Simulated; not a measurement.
BaHf3H2 polymorphs, one row open

Computed with DFT PBE, scalar-relativistic, plane waves, PAW. All cells share a 420 eV cutoff and Γ-centred k meshes spaced at most about 0.3 Å⁻¹ (about 0.25 or finer for metals, 2π included). No spin polarisation.

All energies are static (0 K, no zero-point motion). Rows are sorted by volume; energies count from the lowest form computed. Coordination counts H atoms around Ba and Hf (those within 1.25 times the shortest such distance or 1.15 times the sum of covalent radii, 1.27 where that leaves under three; the shortest distance is added where it exceeds 1.18 times the sum of covalent radii; a slash parts the counts of unlike sites). The table shows 5 of 6 forms computed.

| row | form | source | atoms | coordination | V (Å³/atom) | gap on mesh (eV) | ΔE (meV/atom) |
| --- | --- | --- | --- | --- | --- | --- | --- |
| 1 | I4/mmm | invented | 6 | Ba 4, Hf 2/4 | 17.9 | 0 | 0 |
| 2 | P6/mmm | invented | 6 | Ba 6 from 3.7 Å, Hf 4 | 18.0 | 0 | 124 |
| 3 | P4/mmm | invented | 6 | Ba 2, Hf 4/8 from 3.9 Å | 18.9 | 0 | 128 |
| 4 | P4/mmm | invented | 6 | Ba 8 from 3.8 Å, Hf 4/8 from 3.8 Å | 19.6 | 0 | 492 |
| 5 | P-3m1 | invented | 6 | Ba 6, Hf 1/6 from 3.9 Å | 23.9 | 0 | ? |

The cell of row 5:

```xyz
6
Lattice="4.7638 0.0000 0.0000 -2.3819 4.1256 0.0000 0.0000 0.0000 7.2945" Properties=species:S:1:pos:R:3 pbc="T T T"
Ba    0.0000    0.0000    0.0000
Hf    0.0000    0.0000    3.6472
Hf    2.3819    1.3752    2.8445
Hf    0.0000    2.7504    4.4500
H     2.3819    1.3752    0.8378
H     0.0000    2.7504    6.4567
```

Question: How far above the lowest form does the open row lie?

Answer: 39 meV/atom, which puts it above row 1 and below row 2. Counting H atoms around Ba and Hf, row 5 has Ba 6, Hf 1/6 from 3.9 Å and the lowest form (row 1) has Ba 4, Hf 2/4.

An observed structure of this formula, if there is one, may be missing.

Spin–orbit coupling, which can matter for Hf, is left out. With hydrogen, zero-point motion can shift such differences by 10 meV/atom or more. Even the lowest of the cells shown lies +0.25 eV/atom against the elements. Cells relaxed within their symmetry can be saddle points. Some structure types and database cells were kept out of the candidates from the start, so a known form may be missing.
